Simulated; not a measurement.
## Relaxation path: InAs (wurtzite type)

DFT, PBE, PAW with the program's default frozen-core files, scalar-relativistic; a Γ-centred 9×9×5 k mesh, Fermi–Dirac smearing of 0.1 eV, no spin polarisation. The run relaxes cell and atoms at a target pressure of 5.3 GPa.

Command: `dft run input.yaml --threads 1 --pin off --max-ram 3584MiB --backend cpu --events-out ev --progress --plain --runs-dir out` It took 29 s on 1 thread of Intel(R) Xeon(R) 6975P-C (Granite Rapids), on a shared host, peak memory 0.48 GiB.

PAW: frozen-core files, cutoff 420 eV; forces are relaxed below 0.005 eV/Å.

Each step lists its enthalpy F + pV a cell above the last geometry, the pressure, the cell vectors (Å), and Cartesian positions (Å) with forces (eV/Å).

The first step:

```
step 1  dH = 50.90 meV  P = 8.84 GPa
  cell 4.1869 0.0000 0.0000  -2.0934 3.6259 0.0000  0.0000 0.0000 6.8246
  In 0.0000 2.4173 0.0000   0.0000 0.0000 0.0212
  In 2.0934 1.2086 3.4123   0.0000 0.0000 0.0212
  As 0.0000 2.4173 2.5660   0.0000 0.0000 -0.0212
  As 2.0934 1.2086 5.9783   0.0000 0.0000 -0.0212
```

Q: Where does the relaxation end, and by which steps?

A: After 4 geometries, with conventional a, b, c = 4.236, 4.236, 6.972 Å, at 27.083 Å³/atom (+4.56 % against the start) in space group P6_3mc, with a shortest distance of 2.599 Å. The further steps:
```
step 2  dH = 14.81 meV  P = 3.64 GPa
  cell 4.2648 0.0000 0.0000  -2.1324 3.6934 0.0000  0.0000 0.0000 7.0447
  In 0.0000 2.4623 0.0104   0.0000 0.0000 -0.0123
  In 2.1324 1.2311 3.5327   0.0000 0.0000 -0.0123
  As 0.0000 2.4623 2.6384   0.0000 0.0000 0.0124
  As 2.1324 1.2311 6.1608   0.0000 0.0000 0.0124
step 3  dH = 0.11 meV  P = 5.18 GPa
  cell 4.2378 0.0000 0.0000  -2.1189 3.6701 0.0000  0.0000 0.0000 6.9766
  In 0.0000 2.4467 0.0075   0.0000 0.0000 0.0040
  In 2.1189 1.2234 3.4958   0.0000 0.0000 0.0040
  As 0.0000 2.4467 2.6157   0.0000 0.0000 -0.0040
  As 2.1189 1.2234 6.1040   0.0000 0.0000 -0.0040
step 4  dH = 0.00 meV  P = 5.30 GPa
  cell 4.2358 0.0000 0.0000  -2.1179 3.6683 0.0000  0.0000 0.0000 6.9718
  In 0.0000 2.4456 0.0077   0.0000 0.0000 -0.0017
  In 2.1179 1.2228 3.4936   0.0000 0.0000 -0.0017
  As 0.0000 2.4456 2.6137   0.0000 0.0000 0.0017
  As 2.1179 1.2228 6.0996   0.0000 0.0000 0.0017
step 5  dH = -1.13 meV  P = 5.29 GPa  (same geometry on a basis chosen anew; earlier energies don't compare to the last digit)
  cell 4.2358 0.0000 0.0000  -2.1179 3.6683 0.0000  0.0000 0.0000 6.9718
  In 0.0000 2.4456 0.0077   0.0000 0.0000 -0.0017
  In 2.1179 1.2228 3.4936   0.0000 0.0000 -0.0017
  As 0.0000 2.4456 2.6137   0.0000 0.0000 0.0017
  As 2.1179 1.2228 6.0996   0.0000 0.0000 0.0017
```
